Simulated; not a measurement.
The calculation used DFT PBE, scalar-relativistic, plane waves, PAW. All cells share a 420 eV cutoff and Γ-centred k meshes spaced at most about 0.3 Å⁻¹ (about 0.25 or finer for metals, 2π included). Collinear spin in cells that started with moments and kept them past the coarse steps, no spin elsewhere.

These are static total energies at zero pressure.

Two forms of NaTi2O4 were relaxed alike.

A. (site moments Ti 0.5, 0.4 μB)

```
Na Ti O
1.0
     3.60814    0.00000    0.00000
     0.00000    3.60814    0.00000
     0.00000    0.00000    5.10528
Na Ti O
1 2 4
Direct
  0.50000 0.50000 0.50000
  0.00000 0.00000 0.50000
  0.50000 0.50000 0.00000
  0.00000 0.50000 0.24906
  0.50000 0.00000 0.24906
  0.00000 0.50000 0.75094
  0.50000 0.00000 0.75094
```

B. (site moments Ti 0.3 (×2) μB)

```
Na Ti O
1.0
     2.90723    1.67849    2.86161
    -2.90723    1.67849    2.86161
     0.00000   -3.35698    2.86161
Na Ti O
1 2 4
Direct
  0.50000 0.50000 0.50000
  0.21813 0.21813 0.21813
  0.78187 0.78187 0.78187
  0.00000 0.00000 0.00000
  0.50000 0.50000 0.00000
  0.00000 0.50000 0.50000
  0.50000 0.00000 0.50000
```

Question: Which form is favoured at zero pressure, and by what margin per atom?

Answer: B is lower, by 231 meV/atom. A has space group P4/mmm (No. 123), 9.5 Å³/atom and no gap on its mesh; B has space group R-3m (No. 166), 12.0 Å³/atom and no gap. Counting O atoms around Na and Ti (those within 1.25 times the shortest such distance or 1.15 times the sum of covalent radii), A has Na 8, Ti 8 and B has Na 6, Ti 4. The lower one is the more open, so pressure narrows the difference. In A, Na has 8 O at 2.21 Å and 6 Ti at 2.55 Å; Ti on its first site has 8 O at 2.21 Å and 4 Na at 2.55 Å; around O lie 4 Ti at 2.21 Å, 2 Na at 2.21 Å and 6 O at 2.54–2.56 Å; 1 more site not described. In B, Na is surrounded by 6 O at 2.21 Å, 2 Ti at 2.42 Å and 6 Ti at 3.39 Å; Ti has 4 O at 1.87–1.95 Å, 1 Na at 2.42 Å and 3 Na at 3.39 Å; around O on a site of symmetry -3m lie 2 Ti at 1.87 Å; 1 more site not described. Both come from invented guesses. The part of the Crystallography Open Database at hand lists NaTi2O4 in space group No. 62, which no cell shown has.

In such compounds of Ti a zero gap at this level may well be an artefact, since no Hubbard U is applied. The magnetic state reached may not be the lowest. Cells relaxed within their symmetry can be saddle points. Some structure types and database cells were kept out of the candidates from the start, so a known form may be missing.

Time and hardware: of two of the runs behind this (PBE cell relaxation; inputs of 7 atoms), the shorter took 94 s of wall time and the longer 3.8 min, on one thread of Arm Neoverse V2. Launch command: `dft run input.yaml --threads 1 --pin off --max-ram 2560MiB --backend cpu --events-out ev --progress --plain --runs-dir out`. The hosts were shared, so the times are rough. The program was a development build.
